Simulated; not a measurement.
All numbers below come from DFT PBE, scalar-relativistic, plane waves, PAW. All cells share a 420 eV cutoff and Γ-centred k meshes spaced at most about 0.3 Å⁻¹ (about 0.25 or finer for metals, 2π included). Cells run with spin keep no moment; the others have no spin polarisation.

These are static total energies at zero pressure.

Question: Order these relaxed structures of Sc4BP3 by energy, lowest first, with the energy over the lowest of them.
1. Space group Pm-3m (No. 221), cubic, a = 5.235 Å. Sc on a site of symmetry 4/mmm has 2 B at 2.62 Å and 4 P at 2.62 Å; Sc on a site of symmetry m-3m has 6 P at 2.62 Å; B is surrounded by 6 Sc at 2.62 Å; P has 6 Sc at 2.62 Å.
2. Space group P-3m1 (No. 164), trigonal, a = 3.626 Å, c = 12.714 Å. Sc on its first site has 6 P at 2.62–2.66 Å; Sc on its second site is surrounded by 3 B at 2.55 Å and 3 P at 2.69 Å; around B lie 6 Sc at 2.55 Å; around P on a site of symmetry 3m lie 6 Sc at 2.66–2.69 Å; 1 more site not described.

Answer: 1 (0 meV/atom), 2 (32 meV/atom). Counting B or P atoms around Sc (for each partner element, those within 1.25 times its shortest distance or 1.15 times the sum of covalent radii, where it is the nearest in units of that sum or under 1.3): cell 1 has Sc 6; cell 2 has Sc 6. Both come from invented guesses. The lowest form computed isn't among them: it has space group P2/m (No. 10), 17.5 Å³/atom and lies 30 meV/atom below the best shown.

Cells relaxed within their symmetry can be saddle points. Some types were kept out of the candidates beforehand, so the set may lack a known form.
